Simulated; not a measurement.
Theory: DFT PBE, scalar-relativistic, plane waves, PAW. All cells share a 420 eV cutoff and Γ-centred k meshes spaced at most about 0.3 Å⁻¹ (about 0.25 or finer for metals, 2π included). No spin polarisation in the final relaxations.

These are static total energies at zero pressure. All come from trial cells, and lower structures may exist.

**Question.** Order these relaxed structures of BeH2 by energy, lowest first, with the energy over the lowest of them.
1.

```cif
data_structure
_symmetry_space_group_name_H-M 'Fm-3m'
_symmetry_Int_Tables_number 225
_cell_length_a 3.9578
_cell_length_b 3.9578
_cell_length_c 3.9578
_cell_angle_alpha 90.000
_cell_angle_beta 90.000
_cell_angle_gamma 90.000
_cell_volume 62.00
loop_
_atom_site_label
_atom_site_type_symbol
_atom_site_symmetry_multiplicity
_atom_site_Wyckoff_symbol
_atom_site_fract_x
_atom_site_fract_y
_atom_site_fract_z
_atom_site_occupancy
Be1 Be 4 a 0.00000 0.00000 0.00000 1
H1 H 8 c 0.25000 0.75000 0.75000 1
```

2.

```cif
data_structure
_symmetry_space_group_name_H-M 'R-3m:H'
_symmetry_Int_Tables_number 166
_cell_length_a 3.5566
_cell_length_b 3.5566
_cell_length_c 5.1398
_cell_angle_alpha 90.000
_cell_angle_beta 90.000
_cell_angle_gamma 120.000
_cell_volume 56.30
loop_
_atom_site_label
_atom_site_type_symbol
_atom_site_symmetry_multiplicity
_atom_site_Wyckoff_symbol
_atom_site_fract_x
_atom_site_fract_y
_atom_site_fract_z
_atom_site_occupancy
Be1 Be 3 a 0.00000 0.00000 0.00000 1
H1 H 6 c 0.33333 0.66667 0.39421 1
```

3.

```cif
data_structure
_symmetry_space_group_name_H-M 'P1'
_symmetry_Int_Tables_number 1
_cell_length_a 2.4175
_cell_length_b 3.9214
_cell_length_c 6.0397
_cell_angle_alpha 92.335
_cell_angle_beta 99.916
_cell_angle_gamma 90.005
_cell_volume 56.35
loop_
_atom_site_label
_atom_site_type_symbol
_atom_site_symmetry_multiplicity
_atom_site_Wyckoff_symbol
_atom_site_fract_x
_atom_site_fract_y
_atom_site_fract_z
_atom_site_occupancy
Be1 Be 1 a 0.05342 0.82817 0.37360 1
Be2 Be 1 a 0.94667 0.31274 0.12643 1
H1 H 1 a 0.04246 0.19203 0.34901 1
H2 H 1 a 0.39036 0.22791 0.99560 1
H3 H 1 a 0.95740 0.67964 0.15101 1
H4 H 1 a 0.60969 0.75951 0.50435 1
```

4.

```cif
data_structure
_symmetry_space_group_name_H-M 'P6/mmm'
_symmetry_Int_Tables_number 191
_cell_length_a 2.8165
_cell_length_b 2.8165
_cell_length_c 2.6270
_cell_angle_alpha 90.000
_cell_angle_beta 90.000
_cell_angle_gamma 120.000
_cell_volume 18.05
loop_
_atom_site_label
_atom_site_type_symbol
_atom_site_symmetry_multiplicity
_atom_site_Wyckoff_symbol
_atom_site_fract_x
_atom_site_fract_y
_atom_site_fract_z
_atom_site_occupancy
Be1 Be 1 a 0.00000 0.00000 0.00000 1
H1 H 2 c 0.33333 0.66667 0.00000 1
```

**Answer.** 3 (0 meV/atom), 2 (387 meV/atom), 1 (475 meV/atom), 4 (742 meV/atom). Forms: 3 P1; 2 R-3m; 1 fluorite type, Fm-3m; 4 P6/mmm. Counting H atoms around Be (those within 1.25 times the shortest such distance or 1.15 times the sum of covalent radii): cell 3 has Be 4; cell 2 has Be 2; cell 1 has Be 8; cell 4 has Be 6.

No dispersion correction is applied, so the spacing and binding between layers, chains or molecules are poorly described (P1, R-3m, P6/mmm), and this can change margins and order among such cells. With hydrogen, zero-point motion can shift such differences by 10 meV/atom or more. Cells relaxed within their symmetry can be saddle points. The P1 cell of BeH2 came from shaking the R-3m one. The part of the Crystallography Open Database at hand lists BeH2 in space group No. 72, which no cell shown has. Some types were kept out of the candidates beforehand, so the set may lack a known form.

Run times: 4 of the runs behind this (PBE cell relaxation; inputs of 3 to 6 atoms) took 19 s to 1.7 min of wall time each, on one thread of Intel Xeon at 2.5 GHz (Skylake/Cascade Lake). Launch command: `dft run input.yaml --threads 1 --pin off --max-ram 2560MiB --backend cpu --events-out ev --progress --plain --runs-dir out`. The hosts were shared, and the program was a development build.
